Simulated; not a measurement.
Crystal: TePt.

```
CELL_PARAMETERS angstrom
0.00000 3.24504 3.24504
3.24504 0.00000 3.24504
3.24504 3.24504 0.00000
ATOMIC_POSITIONS crystal
Pt 0.00000 0.00000 0.00000
Te 0.25000 0.25000 0.25000
```

Measurements of this composition are mostly on another form, of space group No. 166.

| Quantity | Value |
| --- | --- |
| Program | unnamed code |
| Task | single point |
| Functional | PBE |
| Potentials or basis | built-in PAW |
| Cutoff | 420 eV (not typed: the program's choice for these potentials) |
| k mesh | 7 × 7 × 7 |
| Occupations | fermi-dirac, width 0.05 eV |
| Spin | no spin polarisation |

On this cell: pressure -10.5 GPa; largest force zero by symmetry; band gap on the k mesh none (metal or under the smearing width).

The same run follows on a disturbed copy (atoms moved at random, drawn with an rms of 0.05 Å):

```
Pt Te
1.0
     0.00000    3.24504    3.24504
     3.24504    0.00000    3.24504
     3.24504    3.24504    0.00000
Pt Te
1 1
Direct
  0.00229 0.99971 0.00136
  0.24320 0.24260 0.26485
```

Question: What does the disturbed cell give?

Answer: The energy (extrapolated to zero smearing) moves by +2.0 meV/atom; pressure -10.4 GPa; largest force 0.141 eV/Å; band gap on the k mesh none (metal or under the smearing width).

Forces on the atoms (eV/Å):
```
Pt   0.054  0.041 -0.124
Te  -0.054 -0.041  0.124
```

Run times: of two timed runs behind this (PBE single point; inputs of 2 atoms), the shorter took 2.1 s of wall time and the longer 15 s, on one thread of Intel Xeon at 2.3 GHz. Launch command: `dft run input.yaml --threads 1 --pin off --max-ram 3584MiB --backend cpu --events-out ev --progress --plain --runs-dir out`. The hosts were shared, so the times are rough. The program was a development build.
